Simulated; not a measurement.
# PbSe (NiAs type): the band gap by level of theory

All numbers come from an electronic-structure code. All values are calculated for a non-magnetic cell, which may be hypothetical.

Structure: PbSe (NiAs type), at its r2SCAN minimum. The symmetry is P6_3/mmc (No. 194, hexagonal); conventional cell a = 4.274 Å, c = 7.555 Å, 29.87 Å³ an atom. Around Pb lie 6 Se at 3.11 Å; around Se lie 6 Pb at 3.11 Å.

```xyz
4
Lattice="4.2735 0.0000 0.0000 -2.1368 3.7010 0.0000 0.0000 0.0000 7.5550" Properties=species:S:1:pos:R:3 pbc="T T T"
Pb    0.0000    0.0000    0.0000
Pb    0.0000    0.0000    3.7775
Se    0.0000    2.4673    1.8888
Se    2.1368    1.2337    5.6663
```

Relaxed lattice by functional, symmetry kept:

| functional | k mesh | a (Å) | c (Å) | volume (Å³/atom) |
| --- | --- | --- | --- | --- |
| PBE | 6×6×4 | 4.308 | 7.576 | 30.45 |
| r2SCAN | 6×6×4 | 4.274 | 7.555 | 29.87 |
| PBEsol | 6×6×4 | 4.214 | 7.472 | 28.72 |
| LDA | 6×6×4 | 4.168 | 7.412 | 27.88 |
| HSE06 | 6×6×2 | 4.284 | 7.520 | 29.89 |

On this one geometry the levels give:
```json
{"level": "LDA", "k mesh": "12×12×4", "gap (eV)": "none (overlap 0.09)", "kind": "–", "edges": "–", "least direct gap (eV)": "–"}
{"level": "PBE", "k mesh": "12×12×4", "gap (eV)": "0.03", "kind": "indirect", "edges": "K → M", "least direct gap (eV)": "0.18"}
{"level": "PBE+SOC", "k mesh": "12×12×4", "gap (eV)": "none (overlap 0.19)", "kind": "–", "edges": "–", "least direct gap (eV)": "–"}
{"level": "r2SCAN", "k mesh": "12×12×4", "gap (eV)": "0.11", "kind": "direct", "edges": "Γ", "least direct gap (eV)": "0.11"}
{"level": "HSE06", "k mesh": "6×6×2", "gap (eV)": "0.14", "kind": "direct", "edges": "Γ", "least direct gap (eV)": "0.14"}
```
All runs use a smearing of 0.02 eV.
Wave cutoffs: 420 eV, 500 eV (r2SCAN). Set aside, since their points miss a band edge that the other levels read or their mesh is too coarse: PBE0.

The HSE06 gap is direct at Γ: 0.14 eV. Spin-orbit coupling changes the PBE gap by -0.22 eV, and no gap is left. With so small a gap spin-orbit coupling can invert the bands, which the size of the gap doesn't show: the edges may have crossed and parted again.

The levels disagree on the kind of gap: direct with r2SCAN, HSE06; indirect with PBE; no gap with LDA, PBE+SOC.

Only the levels marked +SOC include spin-orbit coupling.

Overlapping bands make a metal at that level, for which these meshes are coarse; small forces, stresses and energy differences are uncertain. A small overlap in a semilocal functional can be an artefact that a hybrid or GW lifts.

The meshes of the hybrids are coarse, so their gaps aren't converged to the digits shown.

Run times: 10 timed runs behind this (inputs of 4 atoms) needed 19 s to 6.9 min of wall time each (median 57 s), on 2 threads of Intel Xeon at 2.5 GHz (Skylake/Cascade Lake). Of these: LDA single point, 19 s; PBE band structure, 29 s; PBEsol relaxation, 29 s; r2SCAN relaxation, 68 s; PBE relaxation, 73 s; HSE06 single point, 6.9 min. Launch command: `dft run input.yaml --threads 2 --pin off --max-ram 2211MiB --backend cpu --events-out ev --progress --plain --runs-dir out`. This isn't a like-for-like benchmark. The hosts were shared, so the times are rough. The program was a development build.
